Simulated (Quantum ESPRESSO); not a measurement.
# CrN (Pm-3m) in Quantum ESPRESSO: a series of runs

Runs on CrN. Level: LDA. Tasks: Wannier functions.

Everything below comes from runs of Quantum ESPRESSO 7.5. Logs are shortened: lines on timing, memory, paths and dates and some standing lists are left out, and cuts for length are marked.

**1. Starting point**

Symmetry: Pm-3m, No. 221, cubic system. The conventional cell has a = 2.606 Å, b = 2.606 Å, c = 2.606 Å, α = 90.00°, β = 90.00°, γ = 90.00°. Cr (site symmetry m-3m) is surrounded by 8 N at 2.26 Å. N (site symmetry m-3m) is surrounded by 8 Cr at 2.26 Å.

The cell comes from a database or a generator and needn't be the stable form of this composition.

**2. Wannier functions, LDA, collinear spin, ferromagnetic start**

Contents of pw.in:

```
&CONTROL
  calculation = 'scf'
  prefix = 'pwscf'
  outdir = './tmp'
  pseudo_dir = './pseudo'
  tprnfor = .true.
  tstress = .true.
  disk_io = 'low'
/
&SYSTEM
  ibrav = 0
  nat = 2
  ntyp = 2
  ecutwfc = 94
  nbnd = 19
  occupations = 'smearing'
  smearing = 'fd'
  degauss = 0.00367493
  nspin = 2
  starting_magnetization(1) = 0.2143
  starting_magnetization(2) = 0
/
&ELECTRONS
  conv_thr = 4d-10
  electron_maxstep = 120
  mixing_beta = 0.3
/
ATOMIC_SPECIES
Cr    51.9961 Cr.upf
N     14.0070 N.upf
CELL_PARAMETERS angstrom
   2.6064777300    0.0000000000    0.0000000000
   0.0000000000    2.6064777300    0.0000000000
   0.0000000000    0.0000000000    2.6064777300
ATOMIC_POSITIONS angstrom
Cr     0.0000000000    0.0000000000    0.0000000000
N      1.3032388650    1.3032388650    1.3032388650
K_POINTS automatic
8 8 8 0 0 0
```

Contents of nscf.in:

```
&CONTROL
  calculation = 'nscf'
  prefix = 'pwscf'
  outdir = './tmp'
  pseudo_dir = './pseudo'
  disk_io = 'low'
/
&SYSTEM
  ibrav = 0
  nat = 2
  ntyp = 2
  ecutwfc = 94
  nbnd = 26
  occupations = 'smearing'
  smearing = 'fd'
  degauss = 0.00367493
  nspin = 2
  starting_magnetization(1) = 0.2143
  starting_magnetization(2) = 0
  nosym = .true.
  noinv = .true.
/
&ELECTRONS
  conv_thr = 1d-09
  electron_maxstep = 120
  mixing_beta = 0.3
  diago_full_acc = .true.
  startingwfc = 'random'
/
ATOMIC_SPECIES
Cr    51.9961 Cr.upf
N     14.0070 N.upf
CELL_PARAMETERS angstrom
   2.6064777300    0.0000000000    0.0000000000
   0.0000000000    2.6064777300    0.0000000000
   0.0000000000    0.0000000000    2.6064777300
ATOMIC_POSITIONS angstrom
Cr     0.0000000000    0.0000000000    0.0000000000
N      1.3032388650    1.3032388650    1.3032388650
K_POINTS crystal
216
  0.00000000   0.00000000   0.00000000 4.62962963e-03
  0.00000000   0.00000000   0.16666667 4.62962963e-03
  0.00000000   0.00000000   0.33333333 4.62962963e-03
  0.00000000   0.00000000   0.50000000 4.62962963e-03
  0.00000000   0.00000000   0.66666667 4.62962963e-03
  0.00000000   0.00000000   0.83333333 4.62962963e-03
[... 208 lines left out ...]
  0.83333333   0.83333333   0.66666667 4.62962963e-03
  0.83333333   0.83333333   0.83333333 4.62962963e-03
```

Contents of pw2wan_up.in:

```
&INPUTPP
  prefix = 'pwscf'
  outdir = './tmp'
  seedname = 'w_up'
  write_mmn = .true.
  write_amn = .true.
  spin_component = 'up'
/
```

Contents of pw2wan_dn.in:

```
&INPUTPP
  prefix = 'pwscf'
  outdir = './tmp'
  seedname = 'w_dn'
  write_mmn = .true.
  write_amn = .true.
  spin_component = 'down'
/
```

Contents of bands.in:

```
&CONTROL
  calculation = 'bands'
  prefix = 'pwscf'
  outdir = './tmp'
  pseudo_dir = './pseudo'
  disk_io = 'low'
/
&SYSTEM
  ibrav = 0
  nat = 2
  ntyp = 2
  ecutwfc = 94
  nbnd = 26
  occupations = 'smearing'
  smearing = 'fd'
  degauss = 0.00367493
  nspin = 2
  starting_magnetization(1) = 0.2143
  starting_magnetization(2) = 0
/
&ELECTRONS
  conv_thr = 1d-08
  electron_maxstep = 120
  mixing_beta = 0.3
  diago_full_acc = .true.
  startingwfc = 'random'
/
ATOMIC_SPECIES
Cr    51.9961 Cr.upf
N     14.0070 N.upf
CELL_PARAMETERS angstrom
   2.6064777300    0.0000000000    0.0000000000
   0.0000000000    2.6064777300    0.0000000000
   0.0000000000    0.0000000000    2.6064777300
ATOMIC_POSITIONS angstrom
Cr     0.0000000000    0.0000000000    0.0000000000
N      1.3032388650    1.3032388650    1.3032388650
K_POINTS crystal
71
  0.00000000   0.00000000   0.00000000 1
  0.00000000   0.05555600   0.00000000 1
  0.00000000   0.11111100   0.00000000 1
  0.00000000   0.16666700   0.00000000 1
  0.00000000   0.22222200   0.00000000 1
  0.00000000   0.27777800   0.00000000 1
[... 63 lines left out ...]
  0.50000000   0.50000000   0.44444400 1
  0.50000000   0.50000000   0.50000000 1
```

Contents of w_up.win:

```
num_wann = 13
num_bands = 22
guiding_centres = true
dis_froz_max = 18.87
dis_num_iter = 600
dis_mix_ratio = 0.5
dis_conv_tol = 1.0d-9
num_iter = 1200
search_shells = 100
kmesh_tol = 1.0d-4
conv_tol = 1.0d-8
conv_window = 4
num_print_cycles = 200
fermi_energy = 16.8683
bands_plot = true
write_hr = true
mp_grid = 6 6 6
exclude_bands = 1-4
spin = up
begin projections
Cr: s;p;d
N: s;p
end projections
begin unit_cell_cart
ang
  2.6064777300   0.0000000000   0.0000000000
  0.0000000000   2.6064777300   0.0000000000
  0.0000000000   0.0000000000   2.6064777300
end unit_cell_cart
begin atoms_frac
Cr   0.0000000000   0.0000000000   0.0000000000
N    0.5000000000   0.5000000000   0.5000000000
end atoms_frac
begin kpoint_path
G   0.0000000000   0.0000000000   0.0000000000  X   0.0000000000   0.5000000000   0.0000000000
X   0.0000000000   0.5000000000   0.0000000000  M   0.5000000000   0.5000000000   0.0000000000
M   0.5000000000   0.5000000000   0.0000000000  G   0.0000000000   0.0000000000   0.0000000000
G   0.0000000000   0.0000000000   0.0000000000  R   0.5000000000   0.5000000000   0.5000000000
R   0.5000000000   0.5000000000   0.5000000000  X   0.0000000000   0.5000000000   0.0000000000
M   0.5000000000   0.5000000000   0.0000000000  R   0.5000000000   0.5000000000   0.5000000000
end kpoint_path
bands_num_points = 9
begin kpoints
  0.00000000   0.00000000   0.00000000
  0.00000000   0.00000000   0.16666667
  0.00000000   0.00000000   0.33333333
  0.00000000   0.00000000   0.50000000
  0.00000000   0.00000000   0.66666667
  0.00000000   0.00000000   0.83333333
[... 208 lines left out ...]
  0.83333333   0.83333333   0.66666667
  0.83333333   0.83333333   0.83333333
end kpoints
```

Contents of w_dn.win:

```
num_wann = 13
num_bands = 22
guiding_centres = true
dis_froz_max = 17.87
dis_num_iter = 600
dis_mix_ratio = 0.5
dis_conv_tol = 1.0d-9
num_iter = 1200
search_shells = 100
kmesh_tol = 1.0d-4
conv_tol = 1.0d-8
conv_window = 4
num_print_cycles = 200
fermi_energy = 16.8683
bands_plot = true
write_hr = true
mp_grid = 6 6 6
exclude_bands = 1-4
spin = down
begin projections
Cr: s;p;d
N: s;p
end projections
begin unit_cell_cart
ang
  2.6064777300   0.0000000000   0.0000000000
  0.0000000000   2.6064777300   0.0000000000
  0.0000000000   0.0000000000   2.6064777300
end unit_cell_cart
begin atoms_frac
Cr   0.0000000000   0.0000000000   0.0000000000
N    0.5000000000   0.5000000000   0.5000000000
end atoms_frac
begin kpoint_path
G   0.0000000000   0.0000000000   0.0000000000  X   0.0000000000   0.5000000000   0.0000000000
X   0.0000000000   0.5000000000   0.0000000000  M   0.5000000000   0.5000000000   0.0000000000
M   0.5000000000   0.5000000000   0.0000000000  G   0.0000000000   0.0000000000   0.0000000000
G   0.0000000000   0.0000000000   0.0000000000  R   0.5000000000   0.5000000000   0.5000000000
R   0.5000000000   0.5000000000   0.5000000000  X   0.0000000000   0.5000000000   0.0000000000
M   0.5000000000   0.5000000000   0.0000000000  R   0.5000000000   0.5000000000   0.5000000000
end kpoint_path
bands_num_points = 9
begin kpoints
  0.00000000   0.00000000   0.00000000
  0.00000000   0.00000000   0.16666667
  0.00000000   0.00000000   0.33333333
  0.00000000   0.00000000   0.50000000
  0.00000000   0.00000000   0.66666667
  0.00000000   0.00000000   0.83333333
[... 208 lines left out ...]
  0.83333333   0.83333333   0.66666667
  0.83333333   0.83333333   0.83333333
end kpoints
```

Potentials or basis: PseudoDojo 0.4.1 SR LDA standard.

Run with:

```
OMP_NUM_THREADS=1 pw.x -in pw.in > pw.out
OMP_NUM_THREADS=1 pw.x -in nscf.in > nscf.out
wannier90.x -pp w_up
OMP_NUM_THREADS=1 pw2wannier90.x -in pw2wan_up.in > pw2wan_up.out
wannier90.x w_up
wannier90.x -pp w_dn
OMP_NUM_THREADS=1 pw2wannier90.x -in pw2wan_dn.in > pw2wan_dn.out
wannier90.x w_dn
OMP_NUM_THREADS=1 pw.x -in bands.in > bands.out
```

pw.out:

```text
This program is part of the open-source Quantum ESPRESSO suite
     for quantum simulation of materials; please cite
[... 9 lines left out ...]
     --------------------
     sticks:   dense  smooth     PW     G-vecs:    dense   smooth      PW
     Sum         725     725    221                14771    14771    2517

     Using Slab Decomposition

     bravais-lattice index     =            0
     lattice parameter (alat)  =       4.9255  a.u.
     unit-cell volume          =     119.4975 (a.u.)^3
     number of atoms/cell      =            2
     number of atomic types    =            2
     number of electrons       =        19.00
     number of Kohn-Sham states=           19
     kinetic-energy cutoff     =      94.0000  Ry
     charge density cutoff     =     376.0000  Ry
     scf convergence threshold =      4.0E-10
     mixing beta               =       0.3000
     number of iterations used =            8  plain     mixing
     Exchange-correlation= SLA  PW   NOGX NOGC
                           (   1   4   0   0   0   0   0)

     celldm(1)=   4.925529  celldm(2)=   0.000000  celldm(3)=   0.000000
     celldm(4)=   0.000000  celldm(5)=   0.000000  celldm(6)=   0.000000

     crystal axes: (cart. coord. in units of alat)
               a(1) = (   1.000000   0.000000   0.000000 )
               a(2) = (   0.000000   1.000000   0.000000 )
               a(3) = (   0.000000   0.000000   1.000000 )

     reciprocal axes: (cart. coord. in units 2 pi/alat)
               b(1) = (  1.000000  0.000000  0.000000 )
               b(2) = (  0.000000  1.000000  0.000000 )
               b(3) = (  0.000000  0.000000  1.000000 )

     PseudoPot. # 1 for Cr read from file:
     Cr.upf
     Pseudo is Norm-conserving + core correction, Zval = 14.0
     Generated using ONCVPSP code by D. R. Hamann
     Using radial grid of 1600 points,  6 beta functions with:
                l(1) =   0
                l(2) =   0
                l(3) =   1
                l(4) =   1
                l(5) =   2
                l(6) =   2

     PseudoPot. # 2 for N  read from file:
     N.upf
     Pseudo is Norm-conserving + core correction, Zval =  5.0
     Generated using ONCVPSP code by D. R. Hamann
     Using radial grid of 1058 points,  4 beta functions with:
                l(1) =   0
                l(2) =   0
                l(3) =   1
                l(4) =   1

     atomic species   valence    mass     pseudopotential
     Cr               14.00    51.99610     Cr( 1.00)
     N                 5.00    14.00700     N ( 1.00)

     Starting magnetic structure
     atomic species   magnetization
     Cr              0.214
     N               0.000

     48 Sym. Ops., with inversion, found

   Cartesian axes

     site n.     atom                  positions (alat units)
         1        Cr     tau(   1) = (   0.0000000   0.0000000   0.0000000  )
         2        N      tau(   2) = (   0.5000000   0.5000000   0.5000000  )

     number of k points=    35  Fermi-Dirac smearing, width (Ry)=  0.0037
                       cart. coord. in units 2pi/alat
        k(    1) = (   0.0000000   0.0000000   0.0000000), wk =   0.0019531
        k(    2) = (   0.0000000   0.0000000   0.1250000), wk =   0.0117188
        k(    3) = (   0.0000000   0.0000000   0.2500000), wk =   0.0117188
        k(    4) = (   0.0000000   0.0000000   0.3750000), wk =   0.0117188
        k(    5) = (   0.0000000   0.0000000  -0.5000000), wk =   0.0058594
        k(    6) = (   0.0000000   0.1250000   0.1250000), wk =   0.0234375
[... 27 lines left out ...]
        k(   34) = (   0.3750000  -0.5000000  -0.5000000), wk =   0.0117188
        k(   35) = (  -0.5000000  -0.5000000  -0.5000000), wk =   0.0019531

     Dense  grid:    14771 G-vectors     FFT dimensions: (  32,  32,  32)

     Generating pointlists ...
     new r_m :   0.3572 (alat units)  1.7596 (a.u.) for type    1
     new r_m :   0.3572 (alat units)  1.7596 (a.u.) for type    2

     Initial potential from superposition of free atoms

     starting charge      18.9989, renormalised to      19.0000
     Starting wfcs are   14 randomized atomic wfcs +    5 random wfcs

     Self-consistent Calculation

     iteration #  1     ecut=    94.00 Ry     beta= 0.30
     Davidson diagonalization with overlap
     ethr =  1.00E-02,  avg # of iterations =  4.5

     total energy              =    -198.16836891 Ry
     estimated scf accuracy    <       1.60564525 Ry

     total magnetization       =     1.40 Bohr mag/cell
     absolute magnetization    =     1.50 Bohr mag/cell
[... 138 lines left out ...]
     total magnetization       =     0.98 Bohr mag/cell
     absolute magnetization    =     1.28 Bohr mag/cell

     iteration # 16     ecut=    94.00 Ry     beta= 0.30
     Davidson diagonalization with overlap
     ethr =  1.32E-11,  avg # of iterations =  1.7

     Magnetic moment per site  (integrated on atomic sphere of radius R)
     atom   1 (R=0.357)  charge= 11.6042  magn=  1.0104
     atom   2 (R=0.357)  charge=  4.7836  magn= -0.1472

     End of self-consistent calculation

 ------ SPIN UP ------------

          k = 0.0000 0.0000 0.0000 (  1839 PWs)   bands (ev):

   -55.3163 -26.8005 -26.8005 -26.8005  -0.1609  13.4885  13.4885  15.7558
    15.7558  15.7558  17.0801  17.0801  17.0801  22.5096  32.8317  32.8317
    39.6016  39.6016  39.6016

          k = 0.0000 0.0000 0.1250 (  1847 PWs)   bands (ev):

   -55.3089 -26.8622 -26.7949 -26.7949   0.0917  12.9092  13.5783  15.1567
    15.1567  15.7098  17.1027  17.7384  17.7384  23.2028  32.6101  32.7752
    38.9087  38.9087  39.7411
[... 187 lines left out ...]
          k = 0.3750-0.5000-0.5000 (  1836 PWs)   bands (ev):

   -55.1759 -27.1029 -27.1029 -27.0418   4.4388   9.9036   9.9036  10.5894
    17.5424  18.3451  19.2094  19.2094  19.9244  24.7002  25.5278  25.5278
    37.1371  40.1075  40.9656

          k =-0.5000-0.5000-0.5000 (  1856 PWs)   bands (ev):

   -55.1690 -27.0948 -27.0948 -27.0948   4.9327   9.7110   9.7110   9.7110
    18.3557  18.3557  20.0694  20.0694  20.0694  24.4093  24.4093  24.4093
    36.0440  41.0937  41.0937

 ------ SPIN DOWN ----------

          k = 0.0000 0.0000 0.0000 (  1839 PWs)   bands (ev):

   -54.1519 -25.6333 -25.6333 -25.6333  -0.2457  14.1954  14.1954  15.5695
    15.5695  15.5695  18.3107  18.3107  18.3107  22.6561  33.1648  33.1648
    39.8644  39.8644  39.8644

          k = 0.0000 0.0000 0.1250 (  1847 PWs)   bands (ev):

   -54.1442 -25.6983 -25.6274 -25.6274   0.0028  13.2494  14.2923  15.2387
    15.2387  15.9525  18.3356  18.6880  18.6880  23.3250  32.9077  33.0885
    39.1743  39.1743  40.0024
[... 187 lines left out ...]
          k = 0.3750-0.5000-0.5000 (  1836 PWs)   bands (ev):

   -54.0063 -25.9490 -25.9490 -25.8851   4.2363  10.1302  10.1302  10.7999
    18.4072  19.2934  19.9868  19.9868  20.6558  25.1193  25.8518  25.8518
    37.7026  40.2823  41.1371

          k =-0.5000-0.5000-0.5000 (  1856 PWs)   bands (ev):

   -53.9992 -25.9403 -25.9403 -25.9403   4.6852   9.9599   9.9599   9.9599
    19.3045  19.3045  20.8225  20.8225  20.8225  24.7405  24.7405  24.7405
    36.6177  41.2596  41.2596

     the Fermi energy is    16.8683 ev

!    total energy              =    -198.58136040 Ry
     estimated scf accuracy    <          1.6E-10 Ry
     smearing contrib. (-TS)   =      -0.00085508 Ry
     internal energy E=F+TS    =    -198.58050532 Ry

     The total energy is F=E-TS. E is the sum of the following terms:
     one-electron contribution =     -55.80104026 Ry
     hartree contribution      =      39.32867214 Ry
     xc contribution           =     -32.00978841 Ry
     ewald contribution        =    -150.09834879 Ry

     total magnetization       =     0.98 Bohr mag/cell
     absolute magnetization    =     1.28 Bohr mag/cell

     convergence has been achieved in  16 iterations

     Forces acting on atoms (cartesian axes, Ry/au):

     atom    1 type  1   force =     0.00000000    0.00000000    0.00000000
     atom    2 type  2   force =     0.00000000    0.00000000    0.00000000

     Total force =     0.000000     Total SCF correction =     0.000000

     Computing stress (Cartesian axis) and pressure

          total   stress  (Ry/bohr**3)                   (kbar)     P=     -457.62
  -0.00311082   0.00000000   0.00000000         -457.62        0.00        0.00
   0.00000000  -0.00311082   0.00000000            0.00     -457.62        0.00
   0.00000000   0.00000000  -0.00311082            0.00        0.00     -457.62

=------------------------------------------------------------------------------=
   JOB DONE.
=------------------------------------------------------------------------------=
```

Wall time 5.4 min (1 thread of Intel Xeon Platinum 8559C (Emerald Rapids), shared host); peak memory 0.34 GiB.

What came out:

- Free energy: -2701.8370 eV
- Pressure: -45.8 GPa
- Band gap on the k mesh: none (metal or under the smearing width)
- Net moment: 0.98 μB per cell
- Absolute moment: 1.28 μB per cell
- Site moments: Cr +1.01; N -0.15 μB
- Valence electrons inside the program's atomic spheres: Cr 11.60; N 4.78
- Total Wannier spread: 18.81 Å² over 26 functions
- RMS miss of the Wannier bands: 0.006 eV

Levels at the corners of the path, in eV from the Fermi level:
Spin up:
```csv
point,band 6,band 7,band 8,band 9,band 10,band 11,band 12,band 13,band 14,band 15
Γ,-3.38,-3.38,-1.11,-1.11,-1.11,0.21,0.21,0.21,5.64,15.96
X,-8.39,-3.30,-3.30,-2.72,0.37,1.26,2.96,2.96,9.39,12.04
M,-5.48,-5.48,-2.61,-0.89,-0.89,-0.04,0.08,1.42,8.42,13.86
Γ,-3.38,-3.38,-1.11,-1.11,-1.11,0.21,0.21,0.21,5.64,15.96
R,-7.16,-7.16,-7.16,1.49,1.49,3.20,3.20,3.20,7.54,7.54
X,-8.39,-3.30,-3.30,-2.72,0.37,1.26,2.96,2.96,9.39,12.04
M,-5.48,-5.48,-2.61,-0.89,-0.89,-0.04,0.08,1.42,8.42,13.86
R,-7.16,-7.16,-7.16,1.49,1.49,3.20,3.20,3.20,7.54,7.54
```
Spin down:
```csv
point,band 7,band 8,band 9,band 10,band 11,band 12
Γ,-2.67,-1.30,-1.30,-1.30,1.44,1.44
X,-2.90,-2.90,-1.96,1.61,2.04,3.51
M,-5.53,-1.91,-0.17,0.25,0.25,0.93
Γ,-2.67,-1.30,-1.30,-1.30,1.44,1.44
R,-6.91,-6.91,2.44,2.44,3.95,3.95
X,-2.90,-2.90,-1.96,1.61,2.04,3.51
M,-5.53,-1.91,-0.17,0.25,0.25,0.93
R,-6.91,-6.91,2.44,2.44,3.95,3.95
```

Spin up: Wannier functions:
| function | nearest atom | distance (Å) | spread (Å²) | on-site energy from the reference level (eV) |
| --- | --- | --- | --- | --- |
| 1 | 1 Cr | 0.00 | 0.55 | -0.68 |
| 2 | 1 Cr | 0.61 | 0.99 | 7.83 |
| 3 | 1 Cr | 0.61 | 0.99 | 7.83 |
| 4 | 1 Cr | 0.61 | 0.99 | 7.85 |
| 5 | 1 Cr | 0.00 | 0.55 | -0.37 |
| 6 | 1 Cr | 0.61 | 0.99 | 7.86 |
| 7 | 1 Cr | 0.61 | 0.99 | 7.85 |
| 8 | 1 Cr | 0.00 | 0.55 | -0.37 |
| 9 | 1 Cr | 0.61 | 0.99 | 7.85 |
| 10 | 2 N | 0.32 | 0.46 | -2.64 |
| 11 | 2 N | 0.32 | 0.46 | -2.56 |
| 12 | 2 N | 0.32 | 0.46 | -2.56 |
| 13 | 2 N | 0.32 | 0.46 | -2.56 |
Spin down: Wannier functions:
```csv
function,nearest atom,distance (Å),spread (Å²),on-site energy from the reference level (eV)
1,1 Cr,0.54,0.88,6.04
2,1 Cr,0.60,0.93,7.32
3,1 Cr,0.62,0.95,7.82
4,1 Cr,0.60,0.93,7.28
5,1 Cr,0.03,0.58,0.62
6,1 Cr,0.58,0.93,7.14
7,1 Cr,0.61,0.95,7.65
8,1 Cr,0.03,0.58,0.62
9,1 Cr,0.58,0.94,7.17
10,2 N,0.32,0.42,-2.51
11,2 N,0.32,0.43,-2.45
12,2 N,0.32,0.43,-2.46
13,2 N,0.32,0.43,-2.44
```

Parts of the spread (Å²): spin up: invariant 7.45, diagonal 0.003, off-diagonal 1.99, total 9.45; spin down: invariant 7.40, diagonal 0.002, off-diagonal 1.96, total 9.36. Against the direct bands the interpolation misses by 6 meV (root mean square) and 44 meV at most, for states up to 1 eV over the reference level.

Caveat: the pressure on the cell as given is tens of GPa; the Wannier minimisation didn't converge; a cell with one magnetic atom can't hold antiferromagnetic order, which such compounds often take.

(Continued in part 2 of 3.)
